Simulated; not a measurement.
Consider a crystal of Sn4C in space group I-43m (No. 217), with Sn on 8c; C on 2a. The cell of Sn4C is invented: species swapped into a database cell of H4C, with Sn on the H sites.

Computed with an electronic-structure code, DFT PBE, scalar-relativistic, plane waves, PAW. Cutoff 420 eV, Γ-centred mesh, Gaussian smearing, no spin polarisation.

The zero of energy is the elements' standard structures at the same level; no fitted shifts are applied. The references include grey tin.

Q: Predict the relaxed structure.

A:

Space group I-43m (No. 217). a = 6.407 Å, b = 6.407 Å, c = 6.407 Å, α = 90.00°, β = 90.00°, γ = 90.00°
```tsv
atom	site	symmetry	x	y	z
Sn	8c	.3m	0.3008	0.3008	0.6992
C	2a	-43m	0.0000	0.0000	0.0000
```

Around Sn lie 1 C at 2.21 Å, 6 Sn at 3.33 Å, 1 C at 3.34 Å and 3 Sn at 3.61 Å; C has 4 Sn at 2.21 Å. Another local minimum with the same sites may exist.

Q: Where does its energy lie, and is it a metal?

A: The formation energy is +0.65 eV/atom. The gap on the 8×8×8 mesh of the 5-atom cell is 0 eV (a metal). A positive value: parting into the elements would lower its energy.

The last run used Gaussian smearing of 0.10 eV. The reference form of C is held partly by dispersion forces, which this level lacks. A structure relaxed within its symmetry needn't be a true minimum. Another cell of the same search, in P-3m1, lies 100 meV/atom lower, so this cell isn't the stable form at this level.

Run times: 3 of the runs behind this (PBE cell relaxation; inputs of 5 atoms) took 21 to 92 s of wall time each, on one thread of Arm Neoverse V2. Launch command: `dft run input.yaml --threads 1 --pin off --max-ram 2560MiB --backend cpu --events-out ev --progress --plain --runs-dir out`. The hosts were shared, so the times are rough. The program was a development build.
